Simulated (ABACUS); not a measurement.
Runs of ABACUS 3.10.1 on TaSe2. The cell holds a sheet with vacuum, 3 atoms: a = 3.472 Å, b = 3.472 Å, c = 30.336 Å, α = 90.00°, β = 90.00°, γ = 120.00°. The cell was built by a generator and needn't be a form met in nature.

```tsv
level	gap on the mesh (eV)	largest force (eV/Å)
LDA	none	(a)
PBE	none	0.02
PBEsol	none	0.27
BLYP	none	0.21
AM05	none	(b)
```

Alike in all rows: task single point; potentials or basis SG15 ONCV 1.2 PBE, plane waves; no spin polarisation; cell as given; k mesh 9 × 9 × 1; cutoff (eV) 1184; smearing fermi-dirac 0.05 eV.

Question: Fill in the values left out.

Answer: (a) 0.61; (b) 0.28.

Caveats: the potentials were made for another functional, which shifts forces and pressure (some runs).

A k mesh can miss the band edges, and the runs leave out spin-orbit coupling on Se, Ta.

A gap of «none» marks a metal or a gap under the smearing width.

Time and hardware: 5 timed runs behind this (inputs of 3 atoms) needed 4 to 5 min of wall time each (median 4.7 min), on 4 MPI ranks of Intel Xeon Platinum 8488C (Sapphire Rapids). The hosts were shared with other jobs.
